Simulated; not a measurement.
# What strain does to LaP (zincblende)

LaP (zincblende), relaxed with r2SCAN in a plane-wave code. It is cubic, F-43m (No. 216); a = 6.633 Å in the conventional setting, 36.48 Å³ an atom. La has 4 P at 2.87 Å; P has 4 La at 2.87 Å.

The axes x, y and z are those of this cell:
```
CELL_PARAMETERS angstrom
0.00000 3.31641 3.31641
3.31641 0.00000 3.31641
3.31641 3.31641 0.00000
ATOMIC_POSITIONS crystal
La 0.00000 0.00000 0.00000
P 0.25000 0.25000 0.25000
```

Unstrained: With PBE the gap is 1.528 eV and direct, at W. r2SCAN gives a direct gap of 1.736 eV at W. With HSE06 the gap is 2.107 eV and direct, at W. Meshes: PBE 6×6×6, r2SCAN 6×6×6, HSE06 4×4×4. Strains are changes of length per length, and xy shears are angles. After each strain the atoms were relaxed again with r2SCAN within the symmetry that the strain leaves, so tilts or polar shifts that break it weren't tested; points keep the names that they have in the unstrained zone. The calculation is spin-unpolarised, and the structure need not be a phase that has been made.

Changes of the least gap in eV (an overlap counts as a negative gap):
```tsv
strain	volume change (%)	space group	PBE	r2SCAN	HSE06	energy rise, r2SCAN (meV/atom)
xy shear, engineering strain (angle) -0.87 %	0.0	Imm2	–	–	0.000	–
epitaxial -0.65 % in the xy plane, free normal strain +1.16 %	-0.2	I-4m2	–	–	-0.030	–
epitaxial +5.38 % in the plane normal to [111], free normal strain -9.10 %	+0.9	R3m	-0.060	-0.042	-0.051	27.7
```

Xy shear, engineering strain (angle) -0.87 %. HSE06: the gap goes from 2.107 to 2.107 eV (0.000 eV).

Epitaxial -0.65 % in the xy plane, free normal strain +1.16 %. HSE06: the gap goes from 2.107 to 2.077 eV (-0.030 eV).

Epitaxial +5.38 % in the plane normal to [111], free normal strain -9.10 %. HSE06: the gap goes from 2.107 to 2.056 eV (-0.051 eV). Stress change with r2SCAN, compression positive: xx -1.45, yy -1.45, zz -1.45, xy +0.71, xz +0.71, yz +0.71 GPa.

Spin-orbit coupling is left out.

The meshes of the hybrids are coarse, so their gaps aren't converged to the digits shown.

Wall times with 2 atoms in the input: PBE single point (2 runs), 0.89 to 1.5 s each; r2SCAN single point (2 runs), 2.1 to 3.4 s each; HSE06 single point (4 runs), 22 to 29 s each. They ran on 4 threads of Arm Neoverse V1 (where recorded). The times give a sense of scale, and aren't a controlled comparison. Some hosts were shared, and the program was a development build.
